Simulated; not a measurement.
**Relaxation: GdHO**

Run with:

```bash
dft run input.yaml --threads 2 --pin off --max-ram 4096MiB --backend cpu --events-out ev --progress --plain --runs-dir out
```

Input:

```yaml
crystal:
  lattice:
    - [3.58510082, 0.0, 0.0]
    - [0.0, 3.69227857, 0.0]
    - [1.36704339, 0.0, 6.12730733]
  atoms:
    - { symbol: O, position: [0.164, 0.25, 0.236] }
    - { symbol: O, position: [0.836, 0.75, 0.764] }
    - { symbol: H, position: [0.073, 0.25, 0.389] }
    - { symbol: H, position: [0.927, 0.75, 0.611] }
    - { symbol: Gd, position: [0.32, 0.25, 0.821], spin: 7.0 }
    - { symbol: Gd, position: [0.68, 0.75, 0.179], spin: -7.0 }
kpoints:
  mp_grid: { grid: [5, 5, 3], shift: [0, 0, 0] }
magnetization:
  spin_polarized: true
scf:
  occupations: { method: fermi_dirac }
  lower_state_search: "off"
hamiltonian:
  pseudopotentials: { kind: paw }
  xc: pbe
  hubbard:
    projectors: all-electron-ortho-atomic
    sites: [{ species: Gd, l: f, u: 7.42, j: 0.7 }]
basis:
  ecutwfc: 420
  fft_grid_basis: typed
relax:
  max_steps: 40
  cell: { p_target: 0.0 }
  f_tol: 0.03
output:
  forces: true
  stress: true
  eigenvalues: true
  bader: true
  populations: true
  elf: true
  write_potential: true
  volumetric_format: npy
  dos:
    e_range: [-12, 8]
    de: 0.05
    projected: { site_lists: { Gd: [Gd], H: [H], O: [O] } }
  write_density: true
checkpoint:
  read: saved_state
```

Origin of the cell: a known structure type with other elements, at an estimated volume, so it need not be a known compound.

The smearing width isn't typed, so it takes its default of 0.1 eV.

The saved state is a converged single point of the same cell, with its larger moments on Gd5 up, Gd6 down.

Output (shortened):

```
SCF iter   1: F=—  HF=-19832.632314 eV  Δρ=3.21e-3  dr2=3.06e-3  dr2_m=1.59e-3  M=0.000 μB ∫|m|=14.832 μB
SCF iter   2: F=—  HF=-19832.667980 eV  Δρ=2.05e-3  dr2=1.48e-3  dr2_m=1.49e-4  M=-0.000 μB ∫|m|=14.823 μB
SCF iter   3: F=—  HF=-19832.681049 eV  Δρ=6.39e-4  dr2=3.46e-4  dr2_m=9.48e-6  M=-0.000 μB ∫|m|=14.820 μB
SCF iter   4: F=—  HF=-19832.682478 eV  Δρ=9.63e-5  dr2=5.91e-5  dr2_m=9.03e-7  M=-0.000 μB ∫|m|=14.820 μB
SCF iter   5: F=—  HF=-19832.682459 eV  Δρ=1.16e-4  dr2=3.54e-5  dr2_m=3.17e-7  M=-0.000 μB ∫|m|=14.820 μB
SCF iter   6: F=—  HF=-19832.682481 eV  Δρ=3.02e-5  dr2=1.16e-6  dr2_m=5.85e-8  M=-0.000 μB ∫|m|=14.819 μB
SCF iter   7: F=—  HF=-19832.682482 eV  Δρ=1.83e-5  dr2=5.01e-7  dr2_m=2.36e-8  M=-0.000 μB ∫|m|=14.819 μB
SCF iter   8: F=—  HF=-19832.682482 eV  Δρ=1.34e-5  dr2=2.87e-7  dr2_m=1.86e-8  M=-0.000 μB ∫|m|=14.819 μB
SCF iter   9: F=-19832.682483 eV  HF=-19832.682483 eV  Δρ=4.53e-6  dr2=5.08e-8  dr2_m=6.04e-9  M=-0.000 μB ∫|m|=14.819 μB
relax step   1: F+E_penalty+E_count = -19832.682483 eV  Δ(F+E_penalty+E_count) = +0.000e0 eV  max|allowed force component| = 2.823e0 eV/Å  Δτ_max = 0.0000 Å  P = +3.165 GPa  Ω = 81.108 Å³  (9 […]
relax step   2: F+E_penalty+E_count = -19833.059874 eV  Δ(F+E_penalty+E_count) = -3.774e-1 eV  max|allowed force component| = 1.321e0 eV/Å  Δτ_max = 0.1530 Å  P = -0.031 GPa  Ω = 82.658 Å³  e […]
relax step   3: F+E_penalty+E_count = -19833.130850 eV  Δ(F+E_penalty+E_count) = -7.098e-2 eV  max|allowed force component| = 3.494e-1 eV/Å  Δτ_max = 0.0544 Å  P = +0.031 GPa  Ω = 81.478 Å³ […]
relax step   4: F+E_penalty+E_count = -19833.159321 eV  Δ(F+E_penalty+E_count) = -2.847e-2 eV  max|allowed force component| = 1.943e-1 eV/Å  Δτ_max = 0.0425 Å  P = -0.017 GPa  Ω = 80.366 Å³ […]
relax step   5: F+E_penalty+E_count = -19833.229427 eV  Δ(F+E_penalty+E_count) = -7.011e-2 eV  max|allowed force component| = 5.898e-1 eV/Å  Δτ_max = 0.1102 Å  P = +1.672 GPa  Ω = 77.561 Å³ […]
relax step   6: F+E_penalty+E_count = -19833.226069 eV  Δ(F+E_penalty+E_count) = +3.358e-3 eV  max|allowed force component| = 3.576e-1 eV/Å  Δτ_max = 0.1819 Å  P = +5.127 GPa  Ω = 74.750 Å³ […]
relax step   7: F+E_penalty+E_count = -19833.402373 eV  Δ(F+E_penalty+E_count) = -1.729e-1 eV  max|allowed force component| = 5.004e-1 eV/Å  Δτ_max = 0.0936 Å  P = +0.580 GPa  Ω = 77.882 Å³ […]
relax step   8: F+E_penalty+E_count = -19833.488820 eV  Δ(F+E_penalty+E_count) = -8.645e-2 eV  max|allowed force component| = 1.902e-1 eV/Å  Δτ_max = 0.0973 Å  P = -0.236 GPa  Ω = 77.756 Å³ […]
relax step   9: F+E_penalty+E_count = -19833.526948 eV  Δ(F+E_penalty+E_count) = -3.813e-2 eV  max|allowed force component| = 7.306e-2 eV/Å  Δτ_max = 0.0542 Å  P = +0.251 GPa  Ω = 76.942 Å³ […]
relax step  10: F+E_penalty+E_count = -19833.553572 eV  Δ(F+E_penalty+E_count) = -2.662e-2 eV  max|allowed force component| = 2.594e-1 eV/Å  Δτ_max = 0.1015 Å  P = +1.220 GPa  Ω = 75.669 Å³ […]
relax step  11: F+E_penalty+E_count = -19833.621989 eV  Δ(F+E_penalty+E_count) = -6.842e-2 eV  max|allowed force component| = 1.776e-1 eV/Å  Δτ_max = 0.1257 Å  P = +0.976 GPa  Ω = 74.791 Å³ […]
relax step  12: F+E_penalty+E_count = -19833.602192 eV  Δ(F+E_penalty+E_count) = +1.980e-2 eV  max|allowed force component| = 2.323e-1 eV/Å  Δτ_max = 0.0726 Å  P = -1.663 GPa  Ω = 76.758 Å³ […]
[… 6 lines left out …]
relax step  19: F+E_penalty+E_count = -19838.241175 eV  Δ(F+E_penalty+E_count) = -7.275e-1 eV  max|allowed force component| = 9.404e-1 eV/Å  Δτ_max = 0.1948 Å  P = +0.796 GPa  Ω = 69.012 Å³ […]
relax step  20: F+E_penalty+E_count = -19838.608569 eV  Δ(F+E_penalty+E_count) = -3.674e-1 eV  max|allowed force component| = 4.198e-1 eV/Å  Δτ_max = 0.2000 Å  P = -0.582 GPa  Ω = 69.171 Å³ […]
relax step  21: F+E_penalty+E_count = -19838.727189 eV  Δ(F+E_penalty+E_count) = -1.186e-1 eV  max|allowed force component| = 1.102e-1 eV/Å  Δτ_max = 0.1504 Å  P = +0.162 GPa  Ω = 68.897 Å³ […]
relax step  22: F+E_penalty+E_count = -19838.740459 eV  Δ(F+E_penalty+E_count) = -1.327e-2 eV  max|allowed force component| = 3.617e-2 eV/Å  Δτ_max = 0.0222 Å  P = +0.326 GPa  Ω = 68.905 Å³ […]
relax step  23: F+E_penalty+E_count = -19838.740893 eV  Δ(F+E_penalty+E_count) = -4.339e-4 eV  max|allowed force component| = 5.945e-3 eV/Å  Δτ_max = 0.0053 Å  P = -0.024 GPa  Ω = 69.047 Å³ […]
relax step  24: F+E_penalty+E_count = -19838.740942 eV  Δ(F+E_penalty+E_count) = -4.978e-5 eV  max|allowed force component| = 8.275e-4 eV/Å  Δτ_max = 0.0012 Å  P = +0.011 GPa  Ω = 69.037 Å³ […]
relax step  25: F+E_penalty+E_count = -19838.780635 eV  Δ(F+E_penalty+E_count) = -3.969e-2 eV  max|allowed force component| = 2.676e-3 eV/Å  Δτ_max = 0.0000 Å  P = +0.563 GPa  Ω = 69.037 Å³  stress off target by 2.17e0 GPa […]
relax step  26: F+E_penalty+E_count = -19838.785139 eV  Δ(F+E_penalty+E_count) = -4.504e-3 eV  max|allowed force component| = 1.049e-2 eV/Å  Δτ_max = 0.0034 Å  P = +0.136 GPa  Ω = 69.250 Å³ […]
relax step  27: F+E_penalty+E_count = -19838.784981 eV  Δ(F+E_penalty+E_count) = +1.576e-4 eV  max|allowed force component| = 2.831e-2 eV/Å  Δτ_max = 0.0025 Å  P = -0.006 GPa  Ω = 69.342 Å³ […]
relax step  28: F+E_penalty+E_count = -19838.785978 eV  Δ(F+E_penalty+E_count) = -9.966e-4 eV  max|allowed force component| = 2.835e-2 eV/Å  Δτ_max = 0.0000 Å  P = +0.016 GPa  Ω = 69.342 Å³  stress off target by 6.59e-2 GPa […]
relax step  29: F+E_penalty+E_count = -19838.786029 eV  Δ(F+E_penalty+E_count) = -5.071e-5 eV  max|allowed force component| = 1.074e-3 eV/Å  Δτ_max = 0.0014 Å  P = -0.006 GPa  Ω = 69.342 Å³ […]
relax step  30: F+E_penalty+E_count = -19838.786067 eV  Δ(F+E_penalty+E_count) = -3.860e-5 eV  max|allowed force component| = 1.071e-3 eV/Å  Δτ_max = 0.0000 Å  P = -0.006 GPa  Ω = 69.342 Å³  stress off target by 9.46e-3 GPa […]
SCF 30 converged in 4 iterations: F = -19838.786067 eV  dr2 = 5.49e-11
basis re-selected at this cell: Δ(F+E_penalty+E_count) = -3.860e-5 eV, ΔP = +0.000 GPa vs the last step (what re-selecting the basis moved, of the pressure what is left beyond the Pulay corre […]
SCF converged after 4 iterations
Magnetization: -0.0000 μB (25.0000 up, 25.0000 down)
Absolute magnetization: 14.2769 μB (∫|ρ↑−ρ↓|, with the PAW one-centre terms)
Spin contamination: 7.0224 ħ² per cell (⟨S²⟩ above its minimum at these occupations)
Per-site moments (μB) at R_I (Å): [(0.022162, 0.972512), (-0.022162, 0.972512), (6.195e-6, 0.953366), (-6.158e-6, 0.953366), (6.873915, 0.953366), (-6.873915, 0.953366)]
Free energy (F): -19838.786067 eV
Harris-Foulkes:  -19838.786067 eV  (|F-HF|=1.82e-11)
Internal energy: -19838.786048 eV  (E = F + TS)
E sigma→0 (E₀):  -19838.786058 eV
Entropy (-TS):   -0.000019 eV (-0.003 meV/atom)
Fermi energy:    12.891634 eV
--- Per-component energies (eV) ---
  E_band       = 11.471368
  E_kinetic    = 1189.711837
  E_local      = -4401.673561  (includes V_loc(G=0)·N_el)
  E_nonlocal   = 668.754617
  E_hartree    = 1800.753151
  E_xc         = -638.306635
  E_vxc        = -725.490691  (∫ρ·V_xc dr)
  E_hubbard    = 0.277318  (on-site DFT+U / exact-exchange correction)
  E_vhub       = -46.699920  (the Hubbard potential's part of the band-sum identity)
  E_paw        = -13211.640725  (= ΣΔE_a)
  E_vpaw       = -274.639889  (= ΣTr[D̂ρ^β])
  E_aug_tail   = 0.002348  (compensation charges beyond the density's cutoff)
  E_ewald      = -5246.664398
  E_smearing   = -0.000019  (= −TS)
  Σ components = -19838.786067   (vs F -19838.786067, Δ=0.00e0)
--- DFT+U+J on-site energies (Liechtenstein; fll double counting; per corrected site; eV) ---
  site 4 (l=f): U=7.4200  J=0.7000  Tr N=7.0319  E_int=142.836490  E_dc=142.697831  E_U=0.138659
  site 5 (l=f): U=7.4200  J=0.7000  Tr N=7.0319  E_int=142.836489  E_dc=142.697830  E_U=0.138659
--- Forces (eV/Å), atoms counted from 1 ---
  atom   1  O     -0.000769     0.000000    -0.001064
  atom   2  O      0.000767     0.000000     0.001071
  atom   3  H     -0.000422     0.000000    -0.000463
  atom   4  H      0.000424     0.000000     0.000460
  atom   5  Gd     0.000896     0.000000     0.000937
  atom   6  Gd    -0.000896     0.000000    -0.000941
  max |Σ_I F_I| component: 5.66e-7 eV/Å
--- Stress (GPa, compression-positive) ---
       -0.009381       0.000000      -0.000874
        0.000000      -0.008894      -0.000000
       -0.000874      -0.000000       0.000371
  P = ⅓ Tr σ = -0.0060 GPa (-0.060 kbar)
Occupation matrices written to <dir>
--- Relaxed structure (27 steps of the walk, 25 accepted, 3 SCFs on fresh bases) ---
  F+E_penalty+E_count = -19838.786067 eV   max|allowed force component| = 1.071e-3 eV/Å   (the final SCF, on the basis selected at the relaxed cell)
  cell:  # Å, volume = 69.3422 Å³
    - [3.326789, 0.0, 0.586691]
    - [0.0, 3.378114, 0.0]
    - [2.271261, 0.0, 6.570722]
  atoms:
    - { symbol: O, position: [0.102374, 0.250000, 0.147677] }
    - { symbol: O, position: [0.897626, 0.750000, 0.852323] }
    - { symbol: H, position: [0.250010, 0.250000, 0.500013] }
    - { symbol: H, position: [0.749990, 0.750000, 0.499987] }
    - { symbol: Gd, position: [0.490266, 0.250000, 0.759684] }
    - { symbol: Gd, position: [0.509734, 0.750000, 0.240316] }
--- Löwdin populations: 6 sites ---
  site symbol       q [e]    m [muB]
     0      O      6.6243     0.0218
     1      O      6.6243    -0.0218
     2      H      1.1937     0.0000
     3      H      1.1937    -0.0000
     4     Gd     17.1416     7.0903
     5     Gd     17.1416    -7.0903
  spilling = 0.001617 (of n_electrons = 50.000000)
--- Bader charges: 6 sites ---
  site symbol  charge [e]  shift [e]    m [muB]
     0      O     -1.3595     0.0007     0.0069
     1      O     -1.3595     0.0007    -0.0069
     2      H     -0.5996     0.0000     0.0000
     3      H     -0.5996     0.0000     0.0000
     4     Gd      1.9591     0.0007     7.0510
     5     Gd      1.9591     0.0007    -7.0510
  estimated error of the sums over rays = 3.9e-4 e
```

Before:

Space group P2_1/m (No. 11); the run's cell has a = 3.585 Å, b = 3.692 Å, c = 6.278 Å, α = 90.00°, β = 77.42°, γ = 90.00°. Shortest distances: H–O 0.94 Å, H–H 2.30 Å, Gd–O 2.54 Å, Gd–H 2.82 Å, Gd–Gd 3.37 Å, O–O 3.59 Å.

The relaxed structure.

Space group P4/nmm (No. 129); the run's cell has a = 3.378 Å, b = 3.378 Å, c = 6.952 Å, α = 90.00°, β = 60.93°, γ = 90.00°. Shortest distances: Gd–H 2.31 Å, Gd–O 2.36 Å, H–H 2.39 Å, H–O 2.73 Å, O–O 2.99 Å, Gd–Gd 3.38 Å.

* Free energy lowered by: 1017.3 meV/atom
* Volume change: -14.51 %
* Final pressure: -0.01 GPa
* Relaxation steps listed: 30
* Gap on the mesh: 1.83 eV
* Site moments at the end (small spheres, which read low): Gd5 +6.9, Gd6 -6.9 μB
* Total moment: 0.00 μB

Caveats: no spin-orbit coupling, though heavy elements are present; the magnetic state was chosen at the start cell and may not be the lowest after relaxing; the relaxation held the start's symmetry, so the end may be a saddle point.

It ran for 7.5 min on 2 threads of Arm Neoverse V1, on a shared host, peak memory 0.47 GiB, from a saved density.
